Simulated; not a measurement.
Method: DFT PBE, scalar-relativistic, plane waves, PAW. Plane waves to 420 eV, a 6×6×6 mesh through Γ for the 18-atom cell and 0.10 eV Gaussian smearing; no spin polarisation.

Formation energies are uncorrected and count from the elements' standard states at the same level.

**Question.** Propose a candidate for a cubic metal that holds O and 1 more element, with a formation energy near −1.22 eV/atom and a density near 1.45 g/cm³, in a cell of 18 atoms. Its symmetry should be Im-3m (No. 229).

**Answer.** PO2, space group Im-3m (No. 229). P has 4 O at 1.71 Å; O is surrounded by 2 P at 1.71 Å.

```
CELL_PARAMETERS angstrom
-4.76647 4.76647 4.76647
4.76647 -4.76647 4.76647
4.76647 4.76647 -4.76647
ATOMIC_POSITIONS crystal
P 0.50000 0.75000 0.25000
P 0.75000 0.25000 0.50000
P 0.75000 0.50000 0.25000
P 0.50000 0.25000 0.75000
P 0.25000 0.75000 0.50000
P 0.25000 0.50000 0.75000
O 0.64597 0.00000 0.35403
O 0.64597 0.64597 0.29194
O 0.35403 0.70806 0.35403
O 0.35403 0.64597 0.00000
O 0.70806 0.35403 0.35403
O 0.64597 0.29194 0.64597
O 0.00000 0.35403 0.64597
O 0.64597 0.35403 0.00000
O 0.00000 0.64597 0.35403
O 0.35403 0.00000 0.64597
O 0.35403 0.35403 0.70806
O 0.29194 0.64597 0.64597
```

The volume per atom is 24.06 Å³. The density is 1.45 g/cm³ and the formation energy is −1.22 eV/atom. The gap on the 6×6×6 mesh of the 18-atom cell is 0 eV (a metal).

It was reached by relaxing an invented guess, and it needn't be the stable form of this composition. Other answers may fit too; this one was computed.

The reference form of P is held partly by dispersion forces, which this level lacks. A structure relaxed within its symmetry needn't be a true minimum.

Wall-clock times with 18 atoms in the input, where recorded: PBE single point (3 runs), 26 s to 2 min each; PBE cell relaxation (2 runs), 2.3 to 4.3 min each. They ran on one thread of Intel Xeon at 2.5 GHz (Skylake/Cascade Lake). Launch command: `dft run input.yaml --threads 1 --pin off --max-ram 2560MiB --backend cpu --events-out ev --progress --plain --runs-dir out`. Each time covers all that its run computed. The hosts were shared with other jobs. The program was a development build.
